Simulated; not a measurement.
## Structures of CaBiCl₃: which is lowest?

Plane-wave DFT with scalar-relativistic PAW potentials, cutoff 420 eV, Γ-centred meshes chosen by cell and gap, Gaussian smearing with energies taken to zero width. Every cell was relaxed (cell and atoms) in a run of its own, within the symmetry of its start. Functional: PBE.

Relaxed structures (starts from databases or built by putting these elements on another compound's sites):
A. Pm-3m, 5 atoms in the computed cell, a = 5.653 Å; sites (symmetry × multiplicity) Ca m-3m × 1, Bi m-3m × 1, Cl 4/mm.m × 3; start: built
B. R-3c, 10 atoms in the computed cell, a = 8.434 Å, c = 13.323 Å; sites (symmetry × multiplicity) Ca 32 × 6, Bi -3. × 6, Cl .2 × 18; start: built
C. P4mm, 5 atoms in the computed cell, a = 5.919 Å, c = 5.630 Å; sites (symmetry × multiplicity) Ca 4mm × 1, Bi 4mm × 1, Cl 2mm. × 2 + 4mm × 1; start: built

Rank them by energy. Could pressure change the order?

| structure | group | E − E(lowest) (meV/atom) | V (Å³/atom) | gap on mesh (eV) |
| --- | --- | --- | --- | --- |
| B | R-3c | 0.0 | 27.35 | 0.00 |
| C | P4mm | 320 | 39.45 | 0.00 |
| A | Pm-3m | 582 | 36.13 | 0.00 |

B is lowest, 320 meV/atom under C. The lowest is also the densest of these, so pressure wouldn't bring one of the others in at first order. Other structures may lie lower than all of these, and vibrations aren't counted.

Spin-orbit coupling is left out, which matters for the bands of heavy elements. For Tl, Pb and Bi spin-orbit coupling shifts energies too.

Time and hardware: 3 timed runs behind this (PBE cell relaxation; inputs of 5 to 10 atoms) took 51 s to 5.8 min of wall time each, on one thread of Arm Neoverse V1. Launch command: `dft run input.yaml --threads 1 --pin off --max-ram 2560MiB --backend cpu --events-out ev --progress --plain --runs-dir out`. The hosts were shared with other jobs. The program was a development build.
